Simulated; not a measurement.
Input

```yaml
crystal:
  lattice:
    - [0.0, 3.1732572749, 3.1732572749]
    - [3.1732572749, 0.0, 3.1732572749]
    - [3.1732572749, 3.1732572749, 0.0]
  atoms:
    - { symbol: As, position: [0.125, 0.125, 0.125] }
    - { symbol: As, position: [0.875, 0.875, 0.875] }
hamiltonian:
  xc: blyp
  pseudopotentials:
    kind: paw
    paw:
      As: "pseudopotentials/As.paw"
basis:
  ecutwfc: 420
  fft_grid_basis: typed
kpoints:
  mp_grid: { grid: [10, 10, 10], shift: [0, 0, 0] }
magnetization:
  spin_polarized: false
scf:
  occupations: { method: fermi_dirac, width: 0.1 }
  lower_state_search: "off"
output:
  stress: true
  write_density: true
  write_potential: true
  elf: true
  volumetric_format: npy
```

and its output:

```
Engine: dft, aarch64-unknown-linux-gnu
Pseudopotentials: kind: paw
Pseudopotential: As, paw, valence charge 15, recommended cutoff 420 eV (normal) 
Functional definition: BLYP
  parameter beta = 0.0042
  parameter a = 0.04918
  parameter b = 0.132
  parameter c = 0.2533
  parameter d = 0.349
  exchange = b88_x(beta = beta)
  correlation = lyp_c(a = a, b = b, c = c, d = d)
Crystal: 2 atoms, lattice volume = 63.907 Å³
Basis set: ecut = 420 eV, 1243 PW (Γ), exchange–correlation on 60×60×60 points (8 copies of the dense FFT grid, shifted against one another)
Bands: 19, of which v1, the nominal top of the filled ones, is band 15 counted from 1 (14 counted from 0)
Symmetry: 48 space group operations
Space group: Fd-3m (ITA 227), of the structure as read, at distance tolerance 4.0e-5 Å
k-points: 47 of 1000
Non-local potential: As, projectors of the file, l = 0: 2, l = 1: 2, l = 2: 3, l = 3: 1
PAW form: soft (Blöchl's): semilocal exchange-correlation on the pseudo side does not see the compensation charge
PAW frozen core: As, regenerated for the run's functional, and the local potential with it (the file was generated under x = pbe(κ = 0.804, μ = 0.2195149727645171), c = pbe(β = 0.06672455060314922))
PAW one-centre angular grid: As, 590 points (default); XC on 64 Gauss nodes
Initial density: superposition of atomic densities (neutral atoms: chi_scale 0, normalization atom), corrected by the library's trained network
Initial wavefunctions: pseudopotential atomic-orbital guess
Functional: x = b88, c = lyp
SCF iter   1: F=—  HF=-9733.029965 eV  |F-HF|=—  |Δ(HF+E_count)|=         —  Δρ=5.21e-3  dr2=2.17e-2  ethr=1.77e-3  ⟨swp⟩=5.5  Hψ=4085  notcnv=0
SCF iter   2: F=—  HF=-9733.019785 eV  |F-HF|=—  |Δ(HF+E_count)|=   1.02e-2  Δρ=9.04e-4  dr2=5.59e-4  ethr=7.22e-5  ⟨swp⟩=2.0  Hψ=1588  notcnv=0
SCF iter   3: F=—  HF=-9733.019949 eV  |F-HF|=—  |Δ(HF+E_count)|=   1.64e-4  Δρ=1.45e-4  dr2=2.45e-5  ethr=1.86e-6  ⟨swp⟩=2.0  Hψ=1134  notcnv=0
SCF iter   4: F=—  HF=-9733.019948 eV  |F-HF|=—  |Δ(HF+E_count)|=   1.32e-6  Δρ=4.47e-5  dr2=1.50e-6  ethr=8.17e-8  ⟨swp⟩=2.0  Hψ=1605  notcnv=0
iter 5 did not close the SCF: its close was put off for the readings that it lacked (scf_convergence_deferred on its scf_iter line)
SCF iter   5: F=-9733.019943 eV  HF=-9733.019943 eV  |F-HF|=3.48e-8  |Δ(HF+E_count)|=   4.43e-6  Δρ=1.12e-5  dr2=4.70e-8  ethr=4.99e-9  ⟨swp⟩=2.0  Hψ=1626  notcnv=0
SCF iter   6: F=-9733.019943 eV  HF=-9733.019943 eV  |F-HF|=1.10e-9  |Δ(HF+E_count)|=   6.25e-8  Δρ=1.17e-6  dr2=7.38e-10  ethr=1.57e-10  ⟨swp⟩=5.1  Hψ=5001  notcnv=0
SCF 1 converged in 6 iterations: F = -9733.019943 eV  dr2 = 7.38e-10
SCF converged after 6 iterations
Free energy (F): -9733.019943 eV
Harris-Foulkes:  -9733.019943 eV  (|F-HF|=1.10e-9)
Internal energy: -9732.983743 eV  (E = F + TS)
E sigma→0 (E₀):  -9733.001843 eV
Entropy (-TS):   -0.036200 eV (-18.100 meV/atom)
Fermi energy:    5.947837 eV
--- Per-component energies (eV) ---
  E_band       = -595.689711
  E_kinetic    = 202.208217
  E_local      = -4215.743862  (includes V_loc(G=0)·N_el)
  E_nonlocal   = -1347.251628
  E_hartree    = 2224.134428
  E_xc         = -154.214710
  E_vxc        = -151.821271  (∫ρ·V_xc dr)
  E_paw        = -3692.526198  (= ΣΔE_a)
  E_vpaw       = 468.649749  (= ΣTr[D̂ρ^β])
  E_aug_tail   = 0.000014  (compensation charges beyond the density's cutoff)
  E_ewald      = -2749.981243
  E_core_change = 0.391239  (= ΣΔE_core)
  E_smearing   = -0.036200  (= −TS)
  E_closure    = 0.000000  (closes the sum)
  Σ components = -9733.019943   (vs F -9733.019943, Δ=0.00e0)
--- Stress (GPa, compression-positive) ---
       -1.565574       0.000000       0.000000
        0.000000      -1.565574      -0.000000
       -0.000000       0.000000      -1.565574
  P = ⅓ Tr σ = -1.5656 GPa (-15.656 kbar)
--- Band table (eV; the first three rows and the last of 47) ---
  k-point 0: bands = ["-29.9632", "-29.9632", "-29.9632", "-29.9535", "-29.9535", "-29.9226", "-29.9226", "-29.9183", "-29.9183", "-29.9183", "-6.9887", "-0.7987", "4.1552", "4.1552", "4.1552", "6.6837", "6.6837", "6.6837", "10.9619"]
  k-point 1: bands = ["-29.9638", "-29.9638", "-29.9628", "-29.9526", "-29.9526", "-29.9238", "-29.9238", "-29.9187", "-29.9173", "-29.9173", "-6.9144", "-1.0465", "4.0442", "4.0442", "4.1206", "6.8460", "6.8460", "6.8520", "11.3368"]
  k-point 2: bands = ["-29.9651", "-29.9651", "-29.9617", "-29.9507", "-29.9507", "-29.9258", "-29.9258", "-29.9198", "-29.9158", "-29.9158", "-6.6994", "-1.6621", "3.8032", "3.8032", "3.9529", "7.2059", "7.2059", "7.4468", "12.1571"]
  k-point 46: bands = ["-29.9705", "-29.9705", "-29.9454", "-29.9454", "-29.9382", "-29.9382", "-29.9335", "-29.9335", "-29.9101", "-29.9101", "-4.6689", "-4.6689", "2.1554", "2.1554", "6.5613", "6.5613", "9.1701", "9.1701", "12.9223"]
```

Timing: the BLYP equation of state behind this (2 atoms in its input) took 3.3 s of wall time on 2 threads of Arm Neoverse N1. The host was shared, so the time is rough. The program was a development build.
